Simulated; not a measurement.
## MoN: from a first guess to the relaxed wurtzite type

First guess:

```xyz
4
Lattice="3.1589 0.0000 0.0000 -1.5794 2.7356 0.0000 0.0000 0.0000 5.1489" Properties=species:S:1:pos:R:3 pbc="T T T"
Mo    0.0000    1.8238    0.0000
Mo    1.5794    0.9119    2.5745
N     0.0000    1.8238    1.9360
N     1.5794    0.9119    4.5105
```

The calculation used an electronic-structure code, DFT, PBE, PAW with the program's default frozen-core files, scalar-relativistic.

Cell and atoms relax within the symmetry of the start on a 13×13×7 k mesh with 0.05 eV Fermi–Dirac smearing.

The start is built from a prototype, known or not as a phase of this compound; the cutoff is 420 eV.

Question: What is the pressure of the first guess?

Answer: 38.8 GPa.

Question: What does it relax to?

Answer: a = 2.972 Å, b = 2.972 Å, c = 6.218 Å, α = 90.00°, β = 90.00°, γ = 120.00° (conventional cell), 11.89 Å³ per atom:
Space group P6_3mc (No. 186). a = 2.972 Å, b = 2.972 Å, c = 6.218 Å, α = 90.00°, β = 90.00°, γ = 120.00°
| atom | site | symmetry | x | y | z |
| --- | --- | --- | --- | --- | --- |
| Mo | 2b | 3m. | 0.3333 | 0.6667 | 0.0286 |
| N | 2b | 3m. | 0.3333 | 0.6667 | 0.3474 |

Question: How much energy does the relaxation release?

Answer: 303 meV/atom.

The run behind this (4 atoms in its input) took 2.2 min of wall time on one thread (processor not recorded). The command was `dft run input.yaml --threads 1 --pin off --max-ram 3072MiB --backend cpu --events-out ev --progress --plain --runs-dir out`. The program was a development build.
